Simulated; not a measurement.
**ZrGa2: input and output**

The input, for the program (plane waves, PAW):

```yaml
crystal:
  lattice:
    - [3.738285, 0.0, 0.0]
    - [1.869142, -7.386696, 0.0]
    - [0.0, 0.0, -3.709971]
  atoms:
    - { symbol: Ga, position: [0.75, 0.5, 0.75] }
    - { symbol: Ga, position: [0.25, 0.5, 0.25] }
    - { symbol: Zr, position: [0.106, 0.788, 0.75] }
    - { symbol: Zr, position: [0.894, 0.212, 0.25] }
    - { symbol: Ga, position: [0.441, 0.118, 0.75] }
    - { symbol: Ga, position: [0.559, 0.882, 0.25] }
  symmetry: { tolerance: 0.0003 }
kpoints:
  mp_grid: { grid: [8, 8, 8], shift: [0, 0, 0] }
  band_path:
    path:
      - [0.0, 0.0, 0.0]
      - [0.0, -0.5, 0.0]
      - [0.46798494, -0.26600753, 0.0]
      - [0.53201506, 0.26600753, 0.0]
      - [0.0, 0.0, 0.0]
      - [0.0, 0.0, -0.5]
      - [0.53201506, 0.26600753, -0.5]
      - [0.46798494, -0.26600753, -0.5]
      - [0.0, -0.5, -0.5]
      - [0.0, -0.5, 0.0]
      - [0.0, 0.0, 0.0]
    npoints: 6
magnetization:
  spin_polarized: false
scf:
  occupations: { method: fermi_dirac }
  lower_state_search: "off"
  max_iter: 200
hamiltonian:
  pseudopotentials: { kind: paw }
  xc: pbe
basis:
  ecutwfc: 420
  fft_grid_basis: typed
output:
  forces: true
  stress: true
  eigenvalues: true
  bader: true
  populations: true
  elf: true
  write_potential: true
  volumetric_format: npy
  dos:
    e_range: [-12, 8]
    de: 0.05
    projected: { site_lists: { Ga: [Ga], Zr: [Zr] } }
checkpoint:
  read: saved_state
```

The saved state is an earlier solution for the same cell, perhaps on another mesh. 

Output (shortened):

```
SCF iter   1: F=—  Δρ=1.33e-3  dr2=4.05e-3
SCF iter   2: F=—  Δρ=7.67e-4  dr2=1.48e-3
SCF iter   3: F=—  Δρ=3.23e-4  dr2=1.48e-4
SCF iter   4: F=—  Δρ=9.19e-5  dr2=5.80e-6
SCF iter   5: F=—  Δρ=1.87e-5  dr2=2.79e-7
SCF iter   6: F=-23501.6517 eV  Δρ=5.53e-6  dr2=3.01e-8
Free energy (F): -23501.6517 eV
Harris-Foulkes:  -23501.6517 eV  (|F-HF|=2.42e-8)
Internal energy: -23501.5068 eV  (E = F + TS)
E sigma→0 (E₀):  -23501.5793 eV
Entropy (-TS):   -0.1449 eV (-24.144 meV/atom)
Fermi energy:    13.3125 eV
--- Forces (eV/Å), atoms counted from 1 ---
  atom   1  Ga     0.0000     0.0340     0.0000
  atom   2  Ga     0.0000    -0.0340     0.0000
  atom   3  Zr     0.0000    -1.5310     0.0000
  atom   4  Zr     0.0000     1.5310     0.0000
  atom   5  Ga     0.0000    -0.0284     0.0000
  atom   6  Ga     0.0000     0.0284     0.0000
--- Stress (GPa, compression-positive) ---
       15.3599       0.0000       0.0000
        0.0000       8.1098       0.0000
        0.0000       0.0000      15.5282
  P = ⅓ Tr σ = 12.9993 GPa (129.993 kbar)
--- Löwdin populations: 6 sites ---
  site symbol       q [e]
     0     Ga     13.1540
     1     Ga     13.1540
     2     Zr     11.4823
     3     Zr     11.4823
     4     Ga     13.3047
     5     Ga     13.3047
  spilling = 0.0016 (of n_electrons = 76.0000)
--- Bader charges: 6 sites ---
  site symbol  charge [e]  shift [e]
     0     Ga     -0.4116     0.0000
     1     Ga     -0.4115     0.0000
     2     Zr      1.1831     0.0000
     3     Zr      1.1831     0.0000
     4     Ga     -0.7716     0.0000
     5     Ga     -0.7715     0.0000
```

Origin: a known structure type with other elements, at an estimated volume, so it need not be a known compound. Caveats: atoms or cell far from equilibrium.

Timing: the run behind this (6 atoms in its input) needed 78 s of wall time on one thread (processor not recorded). The program was a development build.
